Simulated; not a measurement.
All numbers below come from an electronic-structure code, DFT PBE, scalar-relativistic, plane waves, PAW. All cells share a 420 eV cutoff and Γ-centred k meshes spaced at most about 0.3 Å⁻¹ (about 0.25 or finer for metals, 2π included). Cells run with spin keep no moment; the others have no spin polarisation.

Temperature and zero-point effects are left out.

Question: Which of these relaxed structures of MgSi4N is the lowest in energy?
A.

Space group P-43m (No. 215). a = 4.899 Å, b = 4.899 Å, c = 4.899 Å, α = 90.00°, β = 90.00°, γ = 90.00°
```tsv
atom	site	symmetry	x	y	z
Mg	1a	-43m	0.0000	0.0000	0.0000
Si	4e	.3m	0.7149	0.7149	0.7149
N	1b	-43m	0.5000	0.5000	0.5000
```

B.

Space group P6/mmm (No. 191). a = 4.248 Å, b = 4.248 Å, c = 5.582 Å, α = 90.00°, β = 90.00°, γ = 120.00°
| atom | site | symmetry | x | y | z |
| --- | --- | --- | --- | --- | --- |
| Mg | 1b | 6/mmm | 0.0000 | 0.0000 | 0.5000 |
| Si | 4h | 3m. | 0.3333 | 0.6667 | 0.7887 |
| N | 1a | 6/mmm | 0.0000 | 0.0000 | 0.0000 |

C.

Space group F-43m (No. 216). a = 7.047 Å, b = 7.047 Å, c = 7.047 Å, α = 90.00°, β = 90.00°, γ = 90.00°
```json
{"atom": "Mg", "site": "4a", "symmetry": "-43m", "x": "0.0000", "y": "0.0000", "z": "0.0000"}
{"atom": "Si", "site": "16e", "symmetry": ".3m", "x": "0.6245", "y": "0.1245", "z": "0.1245"}
{"atom": "N", "site": "4c", "symmetry": "-43m", "x": "0.2500", "y": "0.2500", "z": "0.2500"}
```

D.

Space group P6/mmm (No. 191). a = 4.639 Å, b = 4.639 Å, c = 8.474 Å, α = 90.00°, β = 90.00°, γ = 120.00°
```
atom  site  symmetry       x       y       z
  Mg    1a     6/mmm  0.0000  0.0000  0.0000
  Si    2e       6mm  0.0000  0.0000  0.6932
  Si    2c      -6m2  0.3333  0.6667  0.0000
   N    1b     6/mmm  0.0000  0.0000  0.5000
```

E.

Space group Cmmm (No. 65). a = 4.308 Å, b = 10.231 Å, c = 4.527 Å, α = 90.00°, β = 90.00°, γ = 90.00°
```json
{"atom": "Mg", "site": "2d", "symmetry": "mmm", "x": "0.0000", "y": "0.0000", "z": "0.5000"}
{"atom": "Si", "site": "4i", "symmetry": "m2m", "x": "0.0000", "y": "0.8730", "z": "0.0000"}
{"atom": "Si", "site": "4f", "symmetry": "..2/m", "x": "0.7500", "y": "0.7500", "z": "0.5000"}
{"atom": "N", "site": "2b", "symmetry": "mmm", "x": "0.5000", "y": "0.0000", "z": "0.0000"}
```

Answer: B. The next of these, D, lies 24 meV/atom higher. B holds Si–Si nets (shortest 2.36 Å); C holds Si–Si bonds in all directions (shortest 2.48 Å); E holds Si–Si chains (shortest 2.15 Å) (bonds between like non-metal atoms; other contacts aren't counted). All come from invented guesses. Even the lowest of the cells shown lies +0.73 eV/atom against the elements.

For metals, differences of a few meV/atom aren't resolved. Cells relaxed within their symmetry can be saddle points. Some candidate types were left out of the draw beforehand, so a known form may be missing.
